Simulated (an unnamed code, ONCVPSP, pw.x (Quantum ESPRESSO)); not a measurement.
# What a changed setting does to a pw.x run (fcc Al)

Potential: optimised norm-conserving Vanderbilt (ONCV), ONCVPSP 4.0.1.1 (patched build), LDA (Perdew-Wang 92); core [Ne], reference 3s2 3p1; waves: 3s: rc 2.15 bohr, ncon 4, nbas 7, qcut 2.7 1/bohr, 3 projectors, debl 1.4 Ha; 3p: rc 1.90 bohr, ncon 3, nbas 8, qcut 5.2 1/bohr, 2 projectors, debl 2.9 Ha; d scattering state at 0.21 Ha: rc 1.90 bohr, ncon 4, nbas 8, qcut 5.1 1/bohr, 2 projectors, debl 3.9 Ha; local part: polynomial inside 1.40 bohr (lpopt 5, dvloc0 2 Ha); core correction: none.

The reference run (k-mesh 14³, cutoffs 55/220 Ry, Fermi–Dirac 0.01 Ry, mixing_beta 0.4, conv_thr 1e-9, no spin) gives -1.17 GPa at 15.842 Å³/atom, where all-electron LAPW gives -0.23 GPa. This run, with its own iteration cap, changes k-mesh points per axis to 1, a wrong or extreme entry chosen on purpose.

```
&control
  calculation='scf', prefix='x', pseudo_dir='./', outdir='./tmp', tstress=.true., disk_io='none'
/
&system
  ibrav=0, nat=1, ntyp=1, ecutwfc=55, ecutrho=220, nbnd=8,
  occupations='smearing', smearing='fd', degauss=0.01
/
&electrons
  conv_thr=1e-09, mixing_beta=0.4, electron_maxstep=70
/
ATOMIC_SPECIES
Al 1.0 Al.UPF
CELL_PARAMETERS angstrom
  0.00000000 1.99339488 1.99339488
  1.99339488 0.00000000 1.99339488
  1.99339488 1.99339488 0.00000000
ATOMIC_POSITIONS crystal
Al 0.0000 0.0000 0.0000
K_POINTS automatic
1 1 1 0 0 0
```

```bash
pw.x < Al.scf.in > Al.scf.out
```

Problem. How does the run end?

Solution. It converges in 7 iterations; the free energy moves by +3.20 eV/atom and the pressure by +0.05 GPa. The result is not a property of the crystal.

```
Message from routine setup:
     using ibrav=0 with symmetry is DISCOURAGED, use correct ibrav instead
     lattice parameter (alat)  =       5.3273  a.u.
     unit-cell volume          =     106.9071 (a.u.)^3
     number of electrons       =         3.00
     number of Kohn-Sham states=            8
     kinetic-energy cutoff     =      55.0000  Ry
     charge density cutoff     =     220.0000  Ry
     scf convergence threshold =      1.0E-09
     Exchange-correlation= SLA  PW   NOGX NOGC
     number of k points=     1  Fermi-Dirac smearing, width (Ry)=  0.0100
     iteration #  1     ecut=    55.00 Ry     beta= 0.40
     total energy              =      -3.96699848 Ry
     estimated scf accuracy    <       0.00702591 Ry
     iteration #  2     ecut=    55.00 Ry     beta= 0.40
     total energy              =      -3.96816814 Ry
     estimated scf accuracy    <       0.00253076 Ry
     iteration #  3     ecut=    55.00 Ry     beta= 0.40
     total energy              =      -3.96820456 Ry
     estimated scf accuracy    <       0.00000092 Ry
     iteration #  4     ecut=    55.00 Ry     beta= 0.40
     total energy              =      -3.96820536 Ry
     estimated scf accuracy    <       0.00000014 Ry
     iteration #  5     ecut=    55.00 Ry     beta= 0.40
     total energy              =      -3.96820536 Ry
     estimated scf accuracy    <       0.00000002 Ry
     iteration #  6     ecut=    55.00 Ry     beta= 0.40
     total energy              =      -3.96820536 Ry
     estimated scf accuracy    <          1.3E-09 Ry
     iteration #  7     ecut=    55.00 Ry     beta= 0.40
     the Fermi energy is    20.6394 ev
!    total energy              =      -3.96820536 Ry
     estimated scf accuracy    <          5.1E-10 Ry
     smearing contrib. (-TS)   =      -0.02703422 Ry
     The total energy is F=E-TS. E is the sum of the following terms:
     one-electron contribution =       3.15324829 Ry
     hartree contribution      =       0.01554020 Ry
     xc contribution           =      -1.63291116 Ry
     ewald contribution        =      -5.47704847 Ry
     convergence has been achieved in   7 iterations
          total   stress  (Ry/bohr**3)                   (kbar)     P=      -11.17
     Message from routine punch:
     Nothing written, as per user request (disk_io='none')
```

The run took about 0.4 s on one core of a shared host (Neoverse-N1, 64 threads, 124 GiB, load 46).

The version of Quantum ESPRESSO was 7.5.
